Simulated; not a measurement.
All numbers below come from an electronic-structure code, DFT PBE, scalar-relativistic, plane waves, PAW. All cells share a 420 eV cutoff and Γ-centred k meshes spaced at most about 0.3 Å⁻¹ (about 0.25 or finer for metals, 2π included). No spin polarisation in the final relaxations.

Temperature and zero-point effects are left out. All come from trial cells, and lower structures may exist.

Problem. Which of these relaxed structures of Ir4Ru is the lowest in energy?
A.

```cif
data_structure
_symmetry_space_group_name_H-M 'P6_3/mmc'
_symmetry_Int_Tables_number 194
_cell_length_a 2.7445
_cell_length_b 2.7445
_cell_length_c 22.0652
_cell_angle_alpha 90.000
_cell_angle_beta 90.000
_cell_angle_gamma 120.000
_cell_volume 143.93
loop_
_atom_site_label
_atom_site_type_symbol
_atom_site_symmetry_multiplicity
_atom_site_Wyckoff_symbol
_atom_site_fract_x
_atom_site_fract_y
_atom_site_fract_z
_atom_site_occupancy
Ru1 Ru 2 d 0.33333 0.66667 0.75000 1
Ir1 Ir 4 f 0.33333 0.66667 0.94950 1
Ir2 Ir 4 f 0.33333 0.66667 0.15235 1
```

B.

```cif
data_structure
_symmetry_space_group_name_H-M 'I4/m'
_symmetry_Int_Tables_number 87
_cell_length_a 6.0977
_cell_length_b 6.0977
_cell_length_c 3.8567
_cell_angle_alpha 90.000
_cell_angle_beta 90.000
_cell_angle_gamma 90.000
_cell_volume 143.40
loop_
_atom_site_label
_atom_site_type_symbol
_atom_site_symmetry_multiplicity
_atom_site_Wyckoff_symbol
_atom_site_fract_x
_atom_site_fract_y
_atom_site_fract_z
_atom_site_occupancy
Ru1 Ru 2 b 0.00000 0.00000 0.50000 1
Ir1 Ir 8 h 0.20112 0.60130 0.50000 1
```

Solution. B. It has Ru and Ir ordered on fcc sites, space group I4/m (No. 87); the next, A, with Ru and Ir ordered on hcp sites, space group P6_3/mmc (No. 194), lies 53 meV/atom higher. Counting all near atoms (those within 1.25 times the shortest distance at each site), the lowest and the next both have Ru 12, Ir 12.

These runs have no spin–orbit coupling, which can matter for Ir. With atoms moved at random, I4/m came back. Other cells relaxed within their symmetry can be saddle points. Some candidate types were left out of the draw beforehand, so a known form may be missing.

Of two of the runs behind this (PBE cell relaxation; inputs of 5 to 10 atoms), the shorter needed 3.2 min of wall time and the longer 6.5 min, on one thread of Intel Xeon at 2.7 GHz. Launch command: `dft run input.yaml --threads 1 --pin off --max-ram 2560MiB --backend cpu --events-out ev --progress --plain --runs-dir out`. The hosts were shared, and the program was a development build.
